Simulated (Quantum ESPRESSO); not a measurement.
Runs of Quantum ESPRESSO 7.5 on Ni2C. The cell holds a slab with vacuum, 6 atoms: a = 2.492 Å, b = 2.492 Å, c = 21.302 Å, α = 90.00°, β = 90.00°, γ = 120.00°. The cell was built by a generator and needn't be a form met in nature.

```csv
level,potentials or basis,cutoff (eV),form of the LDA correlation,gap on the mesh (eV),moment (μB),largest force (eV/Å)
optB86b-vdW,SSSP 1.3 efficiency PBE,748,-,none,(a),(b)
PBE+D3(BJ),SSSP 1.3 efficiency PBE,748,-,none,2.81,0.27
LDA,PseudoDojo 0.4.1 SR LDA standard,1333,PW92,none,2.60,0.74
vdW-DF-cx,SSSP 1.3 efficiency PBE,748,-,none,2.79,0.49
```

Alike in all rows: task single point; spin collinear, ferromagnetic start; cell as given; k mesh 10 × 10 × 1; smearing cold 0.15 eV.

Fill in the values left out.

(a) 2.74; (b) 0.39.

Caveats: the potentials were made for another functional, which shifts forces and pressure (some runs).

A gap of «none» marks a metal or a gap under the smearing width.

Timing: 4 timed runs behind this (inputs of 6 atoms) took 5.8 to 17 min of wall time each, on one thread of Intel Xeon 6975P-C (Granite Rapids) or Intel Xeon Platinum 8259CL (Skylake/Cascade Lake). The hosts were shared with other jobs, which can slow a run.
